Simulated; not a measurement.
Start of a relaxation of CaCrC6N6:

```yaml
crystal:
  lattice:
    - [0.00000, 5.31800, 5.31800]
    - [5.31800, 0.00000, 5.31800]
    - [5.31800, 5.31800, 0.00000]
  atoms:
    - { symbol: Ca, position: [0.50000, 0.50000, 0.50000] }
    - { symbol: Cr, position: [0.00000, 0.00000, 0.00000] }
    - { symbol: C, position: [0.81779, 0.18221, 0.18221] }
    - { symbol: C, position: [0.18221, 0.81779, 0.18221] }
    - { symbol: C, position: [0.18221, 0.18221, 0.81779] }
    - { symbol: C, position: [0.18221, 0.81779, 0.81779] }
    - { symbol: C, position: [0.81779, 0.18221, 0.81779] }
    - { symbol: C, position: [0.81779, 0.81779, 0.18221] }
    - { symbol: N, position: [0.70778, 0.29222, 0.29222] }
    - { symbol: N, position: [0.29222, 0.70778, 0.29222] }
    - { symbol: N, position: [0.29222, 0.29222, 0.70778] }
    - { symbol: N, position: [0.29222, 0.70778, 0.70778] }
    - { symbol: N, position: [0.70778, 0.29222, 0.70778] }
    - { symbol: N, position: [0.70778, 0.70778, 0.29222] }
```

Level of theory: DFT PBE, scalar-relativistic, plane waves, PAW. Cutoff 420 eV, Gaussian smearing, Γ-centred meshes. Cell and atoms relax first on a coarse mesh and then on a finer one. In between, the cell is made exact in the group found at 0.06 Å. In metals the finer mesh still leaves noise of several meV/atom or more. The steps can't lower the symmetry of their start. Collinear spin, starting moments Cr 3.0 μB.

A guess keeps its type if space group and coordination stay and the shape of the cell changes little (axis ratios within about 15 %, angles within 6°); the volume may change.

Task: Will the relaxed cell still be of the starting type?

Result: It keeps its type. The symmetry stays Fm-3m (No. 225). The volume per atom grows by 19.3 %, from 21.5 to 25.6 Å³. The shortest distance stays 1.17 Å (C–N). Counting neighbours within 15 % of an atom's shortest distance, the start has C 1, Ca 6, Cr 6, N 1 and the end C 1, Ca 6, Cr 6, N 1.

Energies over the elements count from the elements' standard structures at the same level (N₂ as a molecule), with no fitted energy shifts.

Task: At what energy does it end?

Result: +0.19 eV/atom. It can't be a ground state, since the elements alone are lower.

The last run used collinear spin, a 6×6×6 mesh for its 14-atom cell and Gaussian smearing of 0.10 eV. The reference form of C is held partly by dispersion forces, which this level lacks. The magnetic state reached may not be the lowest. Symmetry constrained the relaxation, so the result can be a saddle point.

Wall times with 14 atoms in the input, where recorded: PBE single point, 23 s; PBE cell relaxation (2 runs), 1.9 to 2.2 min each. They ran on one thread of AMD EPYC 7B13 (Zen 3). Launch command: `dft run input.yaml --threads 1 --pin off --max-ram 2560MiB --backend cpu --events-out ev --progress --plain --runs-dir out`. The times give a sense of scale, and aren't a controlled comparison. The hosts were shared with other jobs. The program was a development build.
